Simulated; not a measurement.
Theory: DFT PBE, scalar-relativistic, plane waves, PAW, and for the lanthanide a 4f-in-core norm-conserving potential. Settings: cutoff 690 eV, Γ-centred meshes spaced at most about 0.3 Å⁻¹, and about 0.25 Å⁻¹ or finer for metals (2π included), Gaussian smearing. No spin polarisation.

These are static total energies at zero pressure.

Problem. Order these relaxed structures of SmZn3I2 by energy, lowest first, with the energy over the lowest of them.
A. Space group P-3m1 (No. 164), trigonal, a = 4.355 Å, c = 11.570 Å. Sm has 6 I at 3.17 Å and 6 Sm at 4.36 Å; around Zn on a site of symmetry -3m lie 6 Zn at 2.51 Å; Zn on a site of symmetry 3m is surrounded by 6 Zn at 2.51 Å; around I lie 3 Sm at 3.17 Å.
B. Space group Pmm2 (No. 25), orthorhombic, a = 4.194 Å, b = 4.677 Å, c = 9.399 Å. Around Sm lie 3 Zn at 3.02–3.14 Å, 6 I at 3.22–3.38 Å and 2 Sm at 4.19 Å; around Zn on its first site lie 3 Zn at 2.53–2.61 Å and 6 I at 4.01–4.16 Å; Zn on its second site has 1 Zn at 2.53 Å, 2 Sm at 3.02 Å, 4 I at 3.14 Å and 2 I at 4.16 Å; I on its first site has 4 Zn at 3.14 Å, 2 Sm at 3.22 Å, 4 Zn at 4.01 Å and 4 I at 4.06–4.19 Å; 2 more sites not described.

Solution. A (0 meV/atom), B (238 meV/atom). Counting I atoms around Sm and Zn (those within 1.25 times the shortest such distance or 1.15 times the sum of covalent radii, 1.27 where that leaves under three; a plus sign parts nearer from farther groups; the shortest distance is added where it exceeds 1.18 times the sum of covalent radii; a slash parts the counts of unlike sites): A has Sm 6, Zn 1+3 from 3.8 Å/6 from 4.6 Å; B has Sm 6, Zn 4 from 3.1 Å/4 from 3.7 Å/6 from 4.0 Å. Both come from invented guesses.

No dispersion correction is applied, so the spacing and binding between layers, chains or molecules are poorly described (P-3m1), and this can change margins and order among such cells. Spin–orbit coupling, which can matter for I, is left out. In P-3m1, Pmm2 an odd number of valence electrons (the lanthanide is held trivalent, its 4f shell in the core) allows no gap without spin; another valence of the lanthanide, a larger cell or a magnetic state could open one. Cells relaxed within their symmetry can be saddle points. Some structure types and database cells were kept out of the candidates from the start, so a known form may be missing.

The lanthanide is trivalent by construction, without f bands, f moments or other valences.
